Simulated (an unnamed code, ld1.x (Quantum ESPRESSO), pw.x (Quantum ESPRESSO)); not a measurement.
**From atom to crystal: TM potential for Ca**

Ca, norm-conserving Troullier–Martins (Kleinman–Bylander form), made with ld1.x (Quantum ESPRESSO) 7.5 (LDA (PW92), scalar-relativistic). Core [Ar], reference 3d0 4s2 4p0. Waves: 4s (bound): rc 2.65 bohr; 4p (bound, empty): rc 3.25 bohr; 3d (bound, empty): rc 2.25 bohr. Local part: all-electron potential smoothed inside 2.50 bohr (lloc = -2). Core correction: Bessel-smoothed model core inside 1.25 bohr.

Atomic tests: cutoffs needed: 6 Ry and 12 Ry (the cutoffs (Ry, on a coarse ladder) from which the occupation-weighted sum of valence levels, in a spherical-Bessel basis at the reference potential, stays within 10 and 1 mRy of its value at 400 Ry) The cutoffs count occupied waves only; the empty 3d level needs 35 Ry at the loose tolerance.; ghost test: no extra level below or beside the all-electron valence levels (s, p, d, f tested) (spherical-Bessel basis up to 400 Ry, 20 bohr box); largest excitation error: -181 meV (all-electron minus pseudo) for 3d1 4s0 4p0, out of 7 test configurations.

Crystal test: bcc Ca in pw.x 7.5, no spin, 11³ k-points, Fermi–Dirac smearing 0.01 Ry, cutoffs 50/200 Ry. The reference is all-electron LAPW (unnamed code) with the same functional, mesh and smearing; V0 and B0 come from Birch–Murnaghan fits to the pressures at five volumes. Errors are pseudo minus all-electron; Δ is the rms difference of the E(V) curves that follow from these fits, minima aligned, over ±6 % about the mean V0. Mesh and smearing are coarse, so the numbers serve the comparison and aren't converged zero-temperature values; the lattice is a test structure that the element need not adopt.

| V (Å³/atom) | P all-electron (GPa) | P pseudo (GPa) |
| --- | --- | --- |
| 36.022 | 1.04 | 0.86 |
| 36.970 | 0.49 | 0.29 |
| 37.918 | -0.01 | -0.22 |
| 38.866 | -0.46 | -0.68 |
| 39.814 | -0.86 | -1.09 |

All-electron: a0 = 4.232 Å (V0 = 37.90 Å³/atom), B0 = 18.9 GPa.

Pseudopotential: mean pressure error (GPa): -0.21; a0 (Å): 4.217; a0 error (%): -0.36; B0 error (%): +6.2; Δ (meV/atom): 1.7. The logarithmic derivative shows an extra or strongly shifted pseudo pole above the reference energy (s near 1.42 Ry).

Task: At the middle volume, how do free energy and pressure move when the wave cutoff is lowered (ecutrho kept at four times it)?

Result:

| cutoff (Ry) | shift of F (meV/atom) | shift of P (GPa) |
| --- | --- | --- |
| 22 | +269.1 | -0.76 |
| 30 | +60.7 | -0.89 |
| 40 | +3.5 | -0.11 |

The run at the middle volume (56 k-points, 6 iterations) took about 4.6 s on one core of a shared host (Neoverse-V1, 32 threads, 247 GiB, load 14).
